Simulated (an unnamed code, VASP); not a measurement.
# Cross-check of Nb between VASP and the unnamed code, part 3 of 3

Wanted: the spread between two codes on one cell, functional and k mesh. The cell is taken from a series of runs on this material, whose earlier steps may have relaxed, scaled, displaced or heated it; both programs get it as it stands.

VASP 6.6.1 and the unnamed code.

So far: The structure; VASP: zone-centre phonons, PBEsol.

It derives from a form of Nb that is not the one taken at ambient conditions.

### 3. The unnamed code: zone-centre phonons, PBEsol

Level of this step: the unnamed code beside VASP: Kohn-Sham DFT, plane waves, PBEsol (unnamed code).

The unnamed code runs on its PAW soft_1 files.

The same cell, functional, mesh and smearing now go to the unnamed code, which takes its cutoff from its data sets.

Contents of input.yaml:

```yaml
crystal:
  lattice:
    - [3.2651692228, 0.0, 0.0]
    - [0.0, 3.2651692228, 0.0]
    - [0.0, 0.0, 36.9999728]
  atoms:
    - { symbol: Nb, position: [0.0, 0.0, 0.1816683482] }
    - { symbol: Nb, position: [0.5, 0.5, 0.2197975636] }
    - { symbol: Nb, position: [0.0, 0.0, 0.2648650596] }
    - { symbol: Nb, position: [0.5, 0.5, 0.3099325556] }
    - { symbol: Nb, position: [0.0, 0.0, 0.348061771] }
  periodic: [true, true, false]
kpoints:
  mp_grid: { grid: [12, 12, 1] }
hamiltonian:
  xc: pbesol
  pseudopotentials: { kind: paw, paw: { folder: soft_1 }, xc_functional: pbe }
scf:
  occupations: { method: methfessel_paxton, width: 0.2 }
output:
  eigenvalues: true
phonons:
  method: dfpt
  qmesh: [2, 2, 1]
  temperatures: { t_max: 1000, t_step: 50 }
  qpath:
    path: [[0.0, 0.0, 0.0], [0.0, 0.5, 0.0], [0.5, 0.5, 0.0], [0.0, 0.0, 0.0]]
    npoints: 10
```

Command:

```console
$ dft run input.yaml --threads 4 --pin off --max-ram 16384MiB --backend cpu --events-out ev --progress --plain --runs-dir out
```

Numbers of over 12 decimals in the logs are rounded to 6 here.

Log:

```text
Warning: crystal.symmetry: narrowed to the stabiliser of the run's FFT grids — unitary ops 16 → 8. A phonons.method: dfpt run fills in the rows of the dynamical matrix that it does not solve by its symmetry operations, which is exact only for operations that map its FFT grids onto themselves: filled in by any other, the frequencies could depend on the order in which like atoms are typed, or, by more than the grids' own error, on where the crystal sits among the grids' points. Excluded: 8 operations. The run can therefore solve more perturbations, solve them on more k-points, or both, and cost more. [rest of the remark cut]
Engine: dft, aarch64-unknown-linux-gnu
Pseudopotentials: kind: paw
Pseudopotential: Nb, paw, valence charge 13, recommended cutoff 420 eV (normal), soft_1/Nb.paw
Functional definition: PBEsol
  exchange = pbesol_x
  correlation = pbesol_c
Crystal: 5 atoms, lattice volume = 394.469 Å³
Basis set: ecut = 420 eV, 7795 PW (Γ), exchange–correlation on 48×48×500 points (8 copies of the dense FFT grid, shifted against one another)
Bands: 39, of which v1, the nominal top of the filled ones, is band 33 counted from 1 (32 counted from 0)
Symmetry: 16 space group operations
k-points: 28 of 144 (irreducible under 8 space group operations)
Non-local potential: Nb, projectors of the file, l = 0: 3, l = 1: 2, l = 2: 2, l = 3: 1
PAW form: soft (Blöchl's): semilocal exchange-correlation on the pseudo side does not see the compensation charge
PAW frozen core: Nb, regenerated for the run's functional, and the local potential with it (the file was generated under x = pbe(κ = 0.804, μ = 0.219515), c = pbe(β = 0.066725))
PAW one-centre angular grid: Nb, 590 points (default); XC on 64 Gauss nodes
Initial density: superposition of atomic densities (neutral atoms: chi_scale 0, normalization atom)
Initial wavefunctions: pseudopotential atomic-orbital guess
Functional: x = pbesol(κ = 0.804, μ = 0.123457), c = pbesol(β = 0.046)
SCF iter   1: F=—  HF=-22480.317641 eV  |F-HF|=—  |Δ(HF+E_count)|=         —  Δρ=4.75e-2  dr2=5.52e1  ethr=3.10e-3  ⟨swp⟩=11.5  Hψ=7395  notcnv=0
preconditioner: auto → LDOS  [metal: Δε(μ)=0.036 eV  Ē_g=4.033 eV  σ=0.200 eV  W_gap=0.15  n_scr=50 (ndim 8)  ℏωp=9.3 eV  f_vac=0.708  D(μ)=2.61/eV (n_scr^D=12)  β→1.0]
SCF iter   2: F=—  HF=-22491.975549 eV  |F-HF|=—  |Δ(HF+E_count)|=    1.17e1  S|Δr|=    0.00e0  Δρ=1.01e-1  dr2=5.23e2  ethr=3.10e-3  ⟨swp⟩=12.1  Hψ=13748  notcnv=0  recentre
automatic band count: the SCF goes on with 45 bands, as 39 were too few: they end inside the smearing window of the response
SCF iter   3: F=—  HF=-22475.904644 eV  |F-HF|=—  |Δ(HF+E_count)|=    1.61e1  S|Δr|=    0.00e0  Δρ=2.77e-2  dr2=2.45e1  ethr=3.10e-3  ⟨swp⟩=7.7  Hψ=4536  notcnv=0  defer=93
SCF iter   4: F=—  HF=-22474.010555 eV  |F-HF|=—  |Δ(HF+E_count)|=    1.89e0  S|Δr|=    0.00e0  Δρ=3.73e-3  dr2=6.33e-1  ethr=3.10e-3  ⟨swp⟩=5.7  Hψ=3284  notcnv=0  defer=97
SCF iter   5: F=—  HF=-22473.944994 eV  |F-HF|=—  |Δ(HF+E_count)|=   6.56e-2  S|Δr|=    0.00e0  Δρ=1.28e-3  dr2=2.35e-2  ethr=9.74e-4  ⟨swp⟩=2.8  Hψ=1797  notcnv=0  defer=94
SCF iter   6: F=—  HF=-22473.940425 eV  |F-HF|=—  |Δ(HF+E_count)|=   4.57e-3  S|Δr|=    0.00e0  Δρ=6.36e-4  dr2=3.03e-3  ethr=3.62e-5  ⟨swp⟩=3.5  Hψ=2670  notcnv=0  defer=95
SCF iter   7: F=—  HF=-22473.939847 eV  |F-HF|=—  |Δ(HF+E_count)|=   5.78e-4  S|Δr|=    0.00e0  Δρ=1.53e-4  dr2=8.04e-4  ethr=4.67e-6  ⟨swp⟩=3.2  Hψ=2322  notcnv=0  defer=95
SCF iter   8: F=—  HF=-22473.939782 eV  |F-HF|=—  |Δ(HF+E_count)|=   6.55e-5  S|Δr|=    0.00e0  Δρ=4.65e-5  dr2=2.50e-5  ethr=1.24e-6  ⟨swp⟩=3.1  Hψ=2061  notcnv=0  defer=95
SCF iter   9: F=—  HF=-22473.939783 eV  |F-HF|=—  |Δ(HF+E_count)|=   1.22e-6  S|Δr|=    0.00e0  Δρ=2.16e-5  dr2=2.59e-6  ethr=3.85e-8  ⟨swp⟩=3.5  Hψ=2568  notcnv=0  defer=95
SCF iter  10: F=—  HF=-22473.939709 eV  |F-HF|=—  |Δ(HF+E_count)|=   7.35e-5  S|Δr|=    0.00e0  Δρ=7.09e-6  dr2=2.37e-7  ethr=3.98e-9  ⟨swp⟩=3.4  Hψ=2705  notcnv=0  defer=95
SCF iter  11: F=—  HF=-22473.939709 eV  |F-HF|=—  |Δ(HF+E_count)|=   6.85e-8  S|Δr|=    0.00e0  Δρ=2.52e-6  dr2=2.48e-7  ethr=3.65e-10  ⟨swp⟩=3.7  Hψ=2666  notcnv=0  defer=95
SCF iter  12: F=—  HF=-22473.939709 eV  |F-HF|=—  |Δ(HF+E_count)|=   7.17e-9  S|Δr|=    0.00e0  Δρ=6.19e-7  dr2=2.21e-9  ethr=3.65e-10  ⟨swp⟩=1.7  Hψ=1393  notcnv=0  defer=95
SCF iter  13: F=—  HF=-22473.939709 eV  |F-HF|=—  |Δ(HF+E_count)|=   1.42e-8  S|Δr|=    0.00e0  Δρ=2.60e-7  dr2=1.15e-9  ethr=3.41e-12  ⟨swp⟩=4.2  Hψ=2975  notcnv=0  defer=95
SCF iter  14: F=—  HF=-22473.939709 eV  |F-HF|=—  |Δ(HF+E_count)|=   2.08e-9  S|Δr|=    0.00e0  Δρ=5.95e-8  dr2=7.05e-11  ethr=1.77e-12  ⟨swp⟩=3.2  Hψ=1954  notcnv=0  defer=95
SCF iter  15: F=-22473.939709 eV  HF=-22473.939709 eV  |F-HF|=2.91e-10  |Δ(HF+E_count)|=  3.35e-10  S|Δr|=    0.00e0  Δρ=1.56e-8  dr2=4.56e-12  ethr=1.00e-12  ⟨swp⟩=28.9  Hψ=12428  notcnv=0
SCF 1 converged in 15 iterations: F = -22473.939709 eV  dr2 = 4.56e-12
  greatest PAW one-centre occupation: 0.998 electrons in one spin orbital (limit 2), on the Nb atom at site 3 (counted from 0), in its partial waves of l = 0
phonons: the bands overlap, so this run is a metal and interpolates without the dipole-dipole term. If the crystal is really an insulator or semiconductor, its LO-TO splitting is missing
NSCF: frozen V_eff on 28 k-points
NSCF: frozen V_eff on 49 k-points
DFPT response loops at q = (0, 0, 0) (fractional): preconditioner auto → none (partly filled bands, converged f_vac=0.715); β = 0.50; Broyden in place of MSR1
NSCF: frozen V_eff on 98 k-points
DFPT response loops at q = (0, -0.5, 0) (fractional): mixed as the last ones told, above
NSCF: frozen V_eff on 98 k-points
DFPT response loops at q = (-0.5, -0.5, 0) (fractional): mixed as the last ones told, above
SCF converged after 15 iterations
Stability not checked: this state was not tested for a lower state beside it, because cold or Methfessel-Paxton smearing, or corrected tetrahedra, fill the levels in a way that the test cannot read (fill_not_monotonic; see scf.lower_state_search)
Free energy (F): -22473.939709 eV
Harris-Foulkes:  -22473.939709 eV  (|F-HF|=2.91e-10)
Internal energy: -22473.941053 eV  (E = F + TS)
E sigma→0 (E₀):  -22473.940045 eV
Entropy (-TS):   0.001343 eV (0.269 meV/atom)
Fermi energy:    -3.673185 eV
--- Per-component energies (eV) ---
  E_band       = -1739.872327
  E_kinetic    = 1868.731816
  E_local      = -241651.470474  (includes V_loc(G=0)·N_el)
  E_nonlocal   = 487.417803
  E_hartree    = 119575.487594
  E_xc         = -821.771183
  E_vxc        = -998.593865  (∫ρ·V_xc dr)
  E_paw        = -15133.758324  (= ΣΔE_a)
  E_vpaw       = -596.932325  (= ΣTr[D̂ρ^β])
  E_aug_tail   = 0.000205  (compensation charges beyond the density's cutoff)
  E_ewald      = 113200.477963
  E_core_change = 0.943548  (= ΣΔE_core)
  E_smearing   = 0.001343  (= −TS)
  E_closure    = -0.000000  (closes the sum)
  Σ components = -22473.939709   (vs F -22473.939709, Δ=0.00e0)
--- Band table (eV; the first three rows and the last of 28) ---
  k-point 0: bands = [... 29 lower, -3.4973, -3.4221, -3.4042, -3.4042, -3.1758, -3.1758, -3.0936, -2.7571, ... 8 higher]
  k-point 1: bands = [... 29 lower, -3.7926, -3.7288, -3.4837, -3.3775, -3.2928, -3.0574, -3.0008, -2.7102, ... 8 higher]
  k-point 2: bands = [... 29 lower, -4.1770, -4.0676, -3.7340, -3.6740, -3.2979, -3.2090, -2.6160, -2.3877, ... 8 higher]
  k-point 27: bands = [... 29 lower, -4.6061, -4.6061, -3.5393, -3.5393, -1.3498, -1.3498, -1.3303, -1.2509, ... 8 higher]
  ° read free of the cell's end (the report's vacuum.weakly_bound_levels)
--- Phonons (Γ-DFPT): 10 representative perturbations + reference (Σ response iterations 53) ---
  ASR residual: 2.810e-4 → 0.000e0 eV/Å²; symmetrization residual: 5.782e-5 eV/Å²
  The last average, over the group as it would stand without the narrowing to the FFT grids, took up to 3.735e-5 eV/Å² of the zone centre's force constants
  ASR residual per site (eV/Å²): 1.26e-4 1.29e-4 2.81e-4 2.04e-4 1.72e-4
  Γ frequencies (cm⁻¹): 0.00 0.00 0.00 39.76 39.76 87.96 87.96 115.68 179.46 179.46 201.31 225.50 238.06 245.39 245.39
--- Phonons (arbitrary-q DFPT): 3 irreducible q on the 2×2×1 mesh ---
  q = [0.0000, 0.0000, 0.0000] (star 1, of the zone-centre solve; hermiticity 9.06e-6, symmetrization 1.32e-12, taken by the last average 2.93e-6): -0.00 -0.00 0.00 39.76 39.76 87.96 87.96 115.68 179.46 179.46 201.31 225.50 238.06 245.39 245.39
  q = [0.0000, -0.5000, 0.0000] (star 2, 15 solved perturbations on 49 of 144 k-point pairs; hermiticity 2.77e-6, symmetrization 4.11e-9, taken by the last average 2.10e-6): 82.30 83.40 90.67 97.81 111.19 120.76 165.97 169.89 175.73 176.33 181.42 182.81 219.77 238.36 246.77
  q = [-0.5000, -0.5000, 0.0000] (star 1, 10 solved perturbations in 385 linear systems a pass and spin channel, the states on 49 of 144 k-point pairs; hermiticity 2.42e-6, symmetrization 4.70e-9, taken by the last average 2.18e-6): 97.71 97.71 101.86 101.86 141.91 146.53 149.09 174.98 174.98 175.09 179.66 222.74 222.74 239.97 239.97
  sum rule: each row above includes the acoustic sum rule's correction from the zone centre's row sums; it moved no ω² by more than (0.91 cm⁻¹)²
  mesh force constants: q→R imaginary residual 9.32e-18; ASR residual 2.810e-4 → 0.000e0 eV/Å²; symmetrization residual 1.421e-14 eV/Å²
  interpolated dispersion: 31 rows × 15 modes
  density of states and harmonic sums: on the 20×20×1 q-mesh, interpolated from the force constants of a 2×2×1 supercell (no non-analytic term)
  largest difference from the sums on the solved wave vectors: F 1.25e-1 eV, S 1.76e-4 and C_V 5.11e-5 eV/K
  zero-point energy: 0.142355 eV/cell   skipped modes (ω ≤ 0): 14, of them read as no rigid motion or as one in doubt: 11 (1.500e-1 modes/cell left out, lowest -23.73 cm⁻¹)   left out of the sums: 1.05e-2 of the cell's modes: C_V's classical limit lies that fraction below 3 k_B per atom; for a crystal, a wire or a layer, F and S can be off by more, and a phonons.interpolated_qmesh denser along its periods is the remedy for the sampling
```

The job ended after 21 min (4 threads of Arm Neoverse V1, shared host; peak memory 2.4 GiB).

Reading the cycles: dr2 is the Hartree energy of the density residual (eV), the measure of convergence; HF is the Harris–Foulkes estimate of the energy, which meets the free energy F at convergence.

### 4. Side by side

Known differences besides the potentials themselves: the unnamed code cuts the interaction across the vacuum, VASP repeats the sheet without a dipole correction; VASP's run holds the zone centre alone; the cutoff is 420 eV in the unnamed code and 500 eV in VASP; the unnamed code makes its cores anew for this functional, VASP keeps those of its PBE data sets. Total energies have different zeros and are not compared.

Both answers:

```csv
quantity,unnamed code,VASP,difference
optical mode 1 to 2 (cm⁻¹),39.8,40.6,-0.9
optical mode 3 to 4 (cm⁻¹),88.0,89.8,-2.09 %
optical mode 5 (cm⁻¹),115.7,115.6,+0.08 %
optical mode 6 to 7 (cm⁻¹),179.5,180.2,-0.43 %
optical mode 8 (cm⁻¹),201.3,201.3,+0.02 %
optical mode 9 (cm⁻¹),225.5,225.5,-0.01 %
optical mode 10 (cm⁻¹),238.1,238.2,-0.07 %
optical mode 11 to 12 (cm⁻¹),245.4,246.0,-0.25 %
```

Modes are paired by rising frequency, not by their patterns, so a pair may set unlike modes beside each other; they are those without the splitting of longitudinal modes. Where the cell holds vacuum, a pressure given here is an average over it and none of the material.

### 5. Results

```yaml
r_m_s_difference_of_the_optical_zone_centre_modes_each_program_s_sorted_by_frequency_zone_centre_phonons_pbesol: 0.93 cm⁻¹
difference_in_optical_mode_3_to_4_zone_centre_phonons_pbesol: -2.1 %
```

**Reading.** The r.m.s. difference of the optical zone-centre modes, each program's sorted by frequency is 0.93 cm⁻¹ (zone-centre phonons, PBEsol). Among the rows given in per cent, the largest difference of the zone-centre phonons, PBEsol pair is in optical mode 3 to 4, -2.1 %. How closely two codes agree says nothing of how well the functional describes the real material.

[Lines on the potential files, build, host, timing and source positions are cut from VASP's logs without a mark.]

[Logs are printed without paths, hosts, clocks, repeated set-up lines and the standing remarks that a program may print on its own settings, such as how far it seeks lower states.]

[Hosts, paths, dates, database ids (printed as entryN), source tags and the programs' standing remarks are cut or masked in the printed files.]

[VASP runs that did not converge can be left out without a line of their own.]
